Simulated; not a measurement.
Computed with DFT PBE, scalar-relativistic, plane waves, PAW. All cells share a 420 eV cutoff and Γ-centred k meshes spaced at most about 0.3 Å⁻¹ (about 0.25 or finer for metals, 2π included). No spin polarisation.

Each guess is relaxed in cell and atoms at zero pressure, on a coarse mesh first where it starts far from rest and then on a converged one. The steps can't lower the symmetry of the start, but it can rise. Energies are static (0 K, no zero-point motion).

Two unrelaxed guesses for Ti2WC3:

Guess 1.

```xyz
6
Lattice="3.4125 0.0000 0.0000 -1.7063 2.9553 0.0000 0.0000 0.0000 8.3590" Properties=species:S:1:pos:R:3 pbc="T T T"
Ti    0.0000    1.9702    5.5727
Ti    1.7063    0.9851    2.7863
W     0.0000    0.0000    0.0000
C     1.7063    0.9851    6.9658
C     0.0000    0.0000    4.1795
C     0.0000    1.9702    1.3932
```

Guess 2.

```xyz
6
Lattice="2.7870 1.6091 3.1330 -2.7870 1.6091 3.1330 0.0000 -3.2182 3.1330" Properties=species:S:1:pos:R:3 pbc="T T T"
Ti    0.0000    0.0000    6.2661
Ti    0.0000    0.0000    3.1330
W     0.0000    0.0000    0.0000
C    -1.8580    0.0000    4.6996
C     0.9290    1.6091    4.6996
C     0.9290   -1.6091    4.6996
```

Task: Which guess leads to the lower structure, and by how much?

Result: Guess 1 ends lower, by 0.49 eV/atom. Guess 1: P-3m1 at 14.1 Å³/atom → P-3m1 at 10.2 Å³/atom; Guess 2: R32 at 14.1 Å³/atom → R32 at 10.7 Å³/atom. Counting C atoms around Ti and W (those within 1.25 times the shortest such distance or 1.15 times the sum of covalent radii), the end of guess 1 and the end of guess 2 both have Ti 6, W 6. End of guess 1. Conventional cell: a = 3.068 Å, c = 7.537 Å. Around Ti lie 6 C at 2.17 Å, 9 Ti at 3.07 Å and 3 W at 3.08 Å; W has 6 C at 2.18 Å, 6 W at 3.07 Å and 6 Ti at 3.08 Å; C on a site of symmetry 3m is surrounded by 3 Ti at 2.17 Å and 3 W at 2.18 Å; 1 more site not described. End of guess 2. Conventional cell: a = 5.178 Å, c = 8.298 Å. Ti has 6 C at 2.17–2.29 Å, 1 W at 2.75 Å, 1 Ti at 2.80 Å, 3 W at 2.99 Å and 3 Ti at 2.99 Å; around W lie 6 C at 2.18 Å, 2 Ti at 2.75 Å and 6 Ti at 2.99 Å; C has 4 Ti at 2.17–2.29 Å and 2 W at 2.18 Å.

Cells without such a test can be saddle points. Shaken at random and relaxed again, the end of guess 1 came back. Spin–orbit coupling, which can matter for W, is left out.
